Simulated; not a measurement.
The calculation used DFT PBE, scalar-relativistic, plane waves, PAW. All cells share a 420 eV cutoff and Γ-centred k meshes spaced about 0.3 Å⁻¹ or finer (0.25 for metals, 2π included). No spin polarisation.

All energies are static (0 K, no zero-point motion).

Two forms of PtICl were relaxed alike.

A.

```cif
data_structure
_symmetry_space_group_name_H-M 'Amm2'
_symmetry_Int_Tables_number 38
_cell_length_a 4.9119
_cell_length_b 3.6787
_cell_length_c 13.9889
_cell_angle_alpha 90.000
_cell_angle_beta 90.000
_cell_angle_gamma 90.000
_cell_volume 252.77
loop_
_atom_site_label
_atom_site_type_symbol
_atom_site_symmetry_multiplicity
_atom_site_Wyckoff_symbol
_atom_site_fract_x
_atom_site_fract_y
_atom_site_fract_z
_atom_site_occupancy
Pt1 Pt 2 a 0.00000 0.50000 0.21944 1
I1 I 2 a 0.00000 0.00000 0.09240 1
Cl1 Cl 2 a 0.00000 0.00000 0.32962 1
```

B.

```cif
data_structure
_symmetry_space_group_name_H-M 'Fmm2'
_symmetry_Int_Tables_number 42
_cell_length_a 3.6786
_cell_length_b 9.3754
_cell_length_c 14.0962
_cell_angle_alpha 90.000
_cell_angle_beta 90.000
_cell_angle_gamma 90.000
_cell_volume 486.16
loop_
_atom_site_label
_atom_site_type_symbol
_atom_site_symmetry_multiplicity
_atom_site_Wyckoff_symbol
_atom_site_fract_x
_atom_site_fract_y
_atom_site_fract_z
_atom_site_occupancy
Pt1 Pt 4 a 0.00000 0.00000 0.00557 1
I1 I 4 a 0.00000 0.00000 0.37954 1
Cl1 Cl 4 a 0.50000 0.00000 0.11489 1
```

Question: Which is lower in energy, and by how much?

Answer: They are level within the accuracy (under 1 meV/atom apart). A has space group Amm2 (No. 38), 42.1 Å³/atom and a gap of 0.70 eV on its mesh; B has space group Fmm2 (No. 42), 40.5 Å³/atom and a gap of 0.77 eV. In A, Pt has 2 Cl at 2.40 Å and 2 I at 2.56 Å; I is surrounded by 2 Pt at 2.56 Å; around Cl lie 2 Pt at 2.40 Å. In B, Pt has 2 Cl at 2.40 Å and 2 I at 2.56 Å; around I lie 2 Pt at 2.56 Å; around Cl lie 2 Pt at 2.40 Å. Both come from trial cells of a structure search.

No dispersion correction is applied, so the spacing and binding between layers, chains or molecules are poorly described (Amm2, Fmm2), and this can change margins and order among such cells. Spin–orbit coupling, which can matter for I and Pt, is left out. Kohn–Sham gaps at this level usually fall short of measured ones. The missing spin–orbit coupling can work the other way here. Cells relaxed within their symmetry can be saddle points.

Timing: of two of the runs behind this (PBE cell relaxation; inputs of 3 atoms), the shorter took 77 s of wall time and the longer 3.5 min, on one thread of Intel Xeon at 2.7 GHz. Launch command: `dft run input.yaml --threads 1 --pin off --max-ram 2560MiB --backend cpu --events-out ev --progress --plain --runs-dir out`. The hosts were shared, and the program was a development build.
